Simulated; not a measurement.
# Structure relaxation of Sn

All numbers below come from an electronic-structure code, DFT r2SCAN, scalar-relativistic, plane waves, PAW. Cutoff 500 eV, Γ-centred k mesh, Gaussian smearing, no spin polarisation in the final step.

The start puts Sn on the lonsdaleite structure type (P6_3/mmc, No. 194), at a guessed volume.

```
Sn
1.0
     4.65626    0.00000    0.00000
    -2.32813    4.03244    0.00000
     0.00000    0.00000    7.68282
Sn
4
Direct
  0.33333 0.66667 0.43750
  0.66667 0.33333 0.93750
  0.66667 0.33333 0.56250
  0.33333 0.66667 0.06250
```

Cell and atoms relax at zero pressure; the relaxation can't lower the symmetry of the start.

Energies count from the standard state of Sn at the same level.

Problem. Which crystal results?

Solution. It keeps P6_3/mmc (No. 194). The result has the lonsdaleite structure. Conventional cell: a = 4.628 Å, c = 7.629 Å. Sn is coordinated by 4 Sn at 2.84–2.85 Å.

```cif
data_structure
_symmetry_space_group_name_H-M 'P6_3/mmc'
_symmetry_Int_Tables_number 194
_cell_length_a 4.6275
_cell_length_b 4.6275
_cell_length_c 7.6287
_cell_angle_alpha 90.000
_cell_angle_beta 90.000
_cell_angle_gamma 120.000
_cell_volume 141.48
loop_
_atom_site_label
_atom_site_type_symbol
_atom_site_symmetry_multiplicity
_atom_site_Wyckoff_symbol
_atom_site_fract_x
_atom_site_fract_y
_atom_site_fract_z
_atom_site_occupancy
Sn1 Sn 4 f 0.33333 0.66667 0.43700 1
```

Problem. What are its volume, energy, density and gap?

Solution. The volume per atom is 35.37 Å³ and the density is 5.57 g/cm³. The energy over the standard structure is 0.02 eV/atom and the gap on the 12×12×6 mesh is 0 eV (a metal).

The final run used a 12×12×6 mesh on its 4-atom cell and 0.10 eV smearing. The k mesh leaves about 4 meV/atom of noise in metals. Symmetry constrained the relaxation, so the result can be a saddle point.

This form isn't the element's structure at ambient conditions.

Timing: 4 timed runs behind this (inputs of 2 to 4 atoms) took 8.7 to 69 s of wall time each, on one thread (processor not recorded). Of these: r2SCAN single point, 8.7 s; r2SCAN cell relaxation (2 runs), 45 to 69 s each. This isn't a like-for-like benchmark. The program was a development build.
